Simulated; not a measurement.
TaN:

```
Ta N
1.0
     0.00000    2.49114    2.49114
     2.49114    0.00000    2.49114
     2.49114    2.49114    0.00000
Ta N
1 1
Direct
  0.00000 0.00000 0.00000
  0.25000 0.25000 0.25000
```

The cell comes from a database or a generator and needn't be the stable form of this composition.

Base run:

* Program: an electronic-structure code
* Functional: PBEsol
* Potentials or basis: all-electron LAPW, scalar-relativistic
* Cutoff: 375 eV (chosen from the basis error)
* Basis error allowed: 0.001 eV/atom
* k mesh: 7 × 7 × 7
* Occupations: gaussian, width 0.05 eV
* Spin: collinear spin, ferromagnetic start
* Starting moments: [0.5, 0.0] μB
* Hubbard terms: Ta d U = 4 eV

Its results: band gap on the k mesh none (metal or under the smearing width); pressure -22.4 GPa; net moment 0.79 μB per cell.

The run is repeated on the same cell with these changes: hubbard terms from Ta d U = 4 eV to none. What comes out?

Band gap on the k mesh none (metal or under the smearing width); pressure -30.7 GPa; net moment 0.00 μB per cell.

Caveats: the k mesh is thin for a metal, which can move the energy by tens of meV per atom; U is the effective U less J, on atomic orbitals that reach past the spheres (some runs); the pressure on the cell as given is tens of GPa (some runs); the starting moments weren't kept (some runs).

Wall times with 2 atoms in the input: PBEsol single point, 31 s; PBEsol+U single point, 12 min. They ran on one thread of Arm Neoverse V2. Launch command: `dft run input.yaml --threads 1 --pin off --max-ram 3072MiB --backend cpu --events-out ev --progress --plain --runs-dir out`. This isn't a like-for-like benchmark. The hosts were shared, so the times are rough. The program was a development build.
